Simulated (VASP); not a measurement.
# BP, relaxation of the cell: which settings are enough?

BP, F-43m (no. 216), 2 atoms in the cell. MS2; PAW potentials P, B (PBE set). VASP 6.6.1. The cell is changed on purpose: volume scaled by 1.02.

Wanted: cell volume within 0.05 %; lattice lengths within 0.03 %; shortest distances from each atom, periodic images included within 0.002 Å.

What the run is for: cell.

Caution: several EDIFFG values stop at the same step here, so the series hardly tests them.

The series start from Plane-wave cutoff (eV): 480; k-point mesh: 7 × 7 × 7; Relaxation passes: 2; Ionic threshold (EDIFFG): -0.005; Precision mode (PREC): Accurate; Relaxation algorithm: IBRION=2 POTIM=0.5; Electronic threshold (eV): 1e-6. Each series keeps the choices made before it, and each single choice may use up half of a tolerance. Times cover all steps of a run.

## Plane-wave cutoff (eV)

| Plane-wave cutoff (eV) | Cell volume (Å³) | Lattice lengths, largest deviation against the largest value | Shortest distances from each atom, periodic images included, largest deviation (Å) | Time (s) |
|---|---|---|---|---|
| 320 | 23.03 | 0.11 % | 0.0022 | 85 |
| 370 | 23.11 | 0.0031 % | 0.0001 | 80 |
| 420 | 23.12 | 0.0075 % | 0.0001 | 75 |
| 480 | 23.11 | 0.0028 % | 0.0001 | 76 |
| 560 | 23.11 | 0.00031 % | 0.0000 | 140 |
| 670 (reference) | 23.11 | 0 % | 0.0000 | 159 |

Chosen: 370, the loosest value from which every tighter one stays within half of the tolerance.

## k-point mesh

| k-point mesh | Cell volume (Å³) | Lattice lengths, largest deviation against the largest value | Shortest distances from each atom, periodic images included, largest deviation (Å) | Time (s) |
|---|---|---|---|---|
| 4 × 4 × 4 | 23.26 | 0.22 % | 0.0044 | 37 |
| 5 × 5 × 5 | 23.16 | 0.076 % | 0.0015 | 47 |
| 7 × 7 × 7 | 23.11 | 0.0091 % | 0.0002 | 80 |
| 8 × 8 × 8 | 23.11 | 0.0037 % | 0.0001 | 79 |
| 10 × 10 × 10 (reference) | 23.1 | 0 % | 0.0000 | 119 |

Chosen: 8 × 8 × 8.

## Relaxation passes

| Relaxation passes | Cell volume (Å³) | Lattice lengths, largest deviation against the largest value | Shortest distances from each atom, periodic images included, largest deviation (Å) | Time (s) |
|---|---|---|---|---|
| 1 | 23.11 | 0 % | 0.0000 | 80 |
| 2 | 23.11 | 0 % | 0.0000 | 79 |
| 3 (reference) | 23.11 | 0 % | 0.0000 | 125 |

Chosen: 1.

## Ionic threshold (EDIFFG)

| Ionic threshold (EDIFFG) | Cell volume (Å³) | Lattice lengths, largest deviation against the largest value | Shortest distances from each atom, periodic images included, largest deviation (Å) | Time (s) |
|---|---|---|---|---|
| -0.05 | 23.11 | 0 % | 0.0000 | 84 |
| -0.02 | 23.11 | 0 % | 0.0000 | 67 |
| -0.01 | 23.11 | 0 % | 0.0000 | 75 |
| -0.005 | 23.11 | 0 % | 0.0000 | 80 |
| -0.002 (reference) | 23.11 | 0 % | 0.0000 | 77 |

Chosen: -0.05.

The chosen run and the next tighter one took the same steps, so the threshold itself isn't tested here.

The chosen value ran slower here than the next tighter one.

## Precision mode (PREC)

| Precision mode (PREC) | Cell volume (Å³) | Lattice lengths, largest deviation against the largest value | Shortest distances from each atom, periodic images included, largest deviation (Å) | Time (s) |
|---|---|---|---|---|
| Normal | 23.11 | 0.00031 % | 0.0000 | 38 |
| Accurate (reference) | 23.11 | 0 % | 0.0000 | 84 |

Chosen: Normal.

## Relaxation algorithm

| Relaxation algorithm | Cell volume (Å³) | Lattice lengths, largest deviation against the largest value | Shortest distances from each atom, periodic images included, largest deviation (Å) | Time (s) |
|---|---|---|---|---|
| IBRION=2 POTIM=0.5 | 23.11 | 0 % | 0.0000 | 38 |
| IBRION=2 POTIM=0.2 | 23.11 | 0.0069 % | 0.0001 | 29 |
| IBRION=1 POTIM=0.5 | 23.12 | 0.016 % | 0.0003 | 35 |
| IBRION=1 POTIM=0.2 | 23.1 | 0.0078 % | 0.0001 | 34 |

Chosen: IBRION=2 POTIM=0.5; no other choice that stays within half of the tolerance saves 30 % of the time.

## Electronic threshold (eV)

| Electronic threshold (eV) | Cell volume (Å³) | Lattice lengths, largest deviation against the largest value | Shortest distances from each atom, periodic images included, largest deviation (Å) | Time (s) |
|---|---|---|---|---|
| 0.0001 | 23.11 | 0.0025 % | 0.0001 | 21 |
| 1e-5 | 23.11 | 0.0031 % | 0.0001 | 28 |
| 1e-6 | 23.11 | 0 % | 0.0000 | 38 |
| 1e-7 (reference) | 23.11 | 0 % | 0.0000 | 34 |

Chosen: 0.0001.

## All choices together

| Input | Cell volume (Å³) | Lattice lengths, largest deviation against the largest value | Shortest distances from each atom, periodic images included, largest deviation (Å) | Time (s) |
|---|---|---|---|---|
| the program's defaults (naive) | 23.04 | 0.092 % | 0.0018 | 9.5 |
| chosen settings | 23.11 | 0.0019 % | 0.0000 | 21 |
| reference settings throughout | 23.11 | 0 % | 0.0000 | 439 |

The tolerance is met.

Values of the reference run: Lattice lengths: 3.197, 3.197, 3.197 Å; Shortest distances from each atom, periodic images included: 1.958, 1.958, 1.958, 1.958, 1.958, 1.958, 1.958, 1.958 Å.

## The input

INCAR.step1:
```
SYSTEM = BP
METAGGA = MS2
ISMEAR = 0
SIGMA = 0.03
LWAVE = .FALSE.
LCHARG = .FALSE.
NSW = 80
PREC = Normal
LASPH = .TRUE.
LREAL = .FALSE.
ALGO = Normal
EDIFF = 1E-4
NELM = 120
GGA_COMPAT = .FALSE.
IBRION = 2
ISIF = 3
EDIFFG = -0.05
NELMIN = 4
ENCUT = 370
EFERMI = MIDGAP
LMIXTAU = .TRUE.
POTIM = 0.5
```

INCAR.step2, as INCAR.step1 but for:
```
- NSW = 80
- IBRION = 2
- ISIF = 3
- EDIFFG = -0.05
- NELMIN = 4
- POTIM = 0.5
+ ISIF = 2
```

KPOINTS:
```
Automatic mesh
0
Gamma
  8 8 8
  0 0 0
```

POSCAR.step1:
```
BP
1.0
    0.0000000000      2.2840269280      2.2840269280
    2.2840269280      0.0000000000      2.2840269280
    2.2840269280      2.2840269280      0.0000000000
P B
1 1
Direct
    0.7500000000      0.7500000000      0.7500000000
    0.0000000000      0.0000000000      0.0000000000
```

Commands (each step's output is kept before the next begins):
```
cat potpaw_PBE.64/P/POTCAR potpaw_PBE.64/B/POTCAR > POTCAR
cp INCAR.step1 INCAR
cp POSCAR.step1 POSCAR
mpirun -np 1 vasp_std > vasp.out
cp CONTCAR POSCAR
cp INCAR.step2 INCAR
mpirun -np 1 vasp_std > vasp.out
```

The chosen input took VASP 6.6.1 21 s on 1 core (Intel Xeon Platinum 8259CL @ 2.50GHz (Skylake/Cascade Lake)), a shared host.

## An input that fails: too few ionic steps

It ends without the result that was asked for.

Changes against the starting input:
```
(steps 1 and 2)
- NSW = 80
- NELM = 120
+ NSW = 2
+ NELM = 50
```
